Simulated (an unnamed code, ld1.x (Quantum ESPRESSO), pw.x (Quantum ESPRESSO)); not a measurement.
Sn (Z = 50) (fcc): variants of one ultrasoft potential in the solid

Sn, ultrasoft, made with ld1.x (Quantum ESPRESSO) 7.5 (LDA (PW92), scalar-relativistic). Core [Kr] 4d10, reference 5s2 5p2. Waves: 5s (bound): rcut 1.95, rcutus 2.15 bohr; 5s channel at -0.5 Ry: rcut 1.95, rcutus 2.15 bohr; 5p (bound): rcut 2.15, rcutus 2.75 bohr; 5p channel at 2.2 Ry: rcut 2.15, rcutus 2.75 bohr; 5d channel at 0.35 Ry: rcut 2.05, rcutus 2.25 bohr. Local part: all-electron potential smoothed inside 2.15 bohr (lloc = -1). Core correction: none. Augmentation charge: built from norm-conserving waves at rcut, not smoothed further.

Crystal test: fcc Sn in pw.x 7.5, no spin, 12³ k-points, Fermi–Dirac smearing 0.01 Ry, cutoffs set for each file from its atomic test. The reference is all-electron LAPW (unnamed code) with the same functional, mesh and smearing; V0 and B0 come from Birch–Murnaghan fits to the pressures at five volumes. Errors are pseudo minus all-electron; Δ is the rms difference of the E(V) curves that follow from these fits, minima aligned, over ±6 % about the mean V0. Mesh and smearing are coarse, so the numbers serve the comparison and aren't converged zero-temperature values; the lattice is a test structure that the element need not adopt.

All-electron: a0 = 4.692 Å (V0 = 25.83 Å³/atom), B0 = 58.7 GPa.

Base: This is a poor potential for the solid.

1 further variants are left out: they gave no file fit for a test, a broken result, the same result as the base, or pressures whose basis-set error rivals the error shown.

A dash in a converged row means that the minimum lies outside the volumes sampled.

```csv
change,cutoffs (Ry),pw.x,mean pressure error (GPa)
base,40/600,converged,-3.21
local potential all-electron potential smoothed inside 1.68 bohr (lloc = -1),40/600,failed: no self-consistency to 1e-9 Ry within 70 iterations,–
local potential all-electron potential smoothed inside 2.08 bohr (lloc = -1),40/600,converged,-3.23
local potential all-electron potential smoothed inside 3.12 bohr (lloc = -1),40/600,converged,-2.83
```

Task: Give the row for: local potential all-electron potential smoothed inside 2.54 bohr (lloc = -1).

Result: pw.x: converged; mean pressure error (GPa): -3.03.

Timing: 5 of the runs behind this needed 1.1 to 2.6 s of wall time each (median 2.5 s), on one thread of Arm Neoverse N1. The hosts were shared with other jobs.
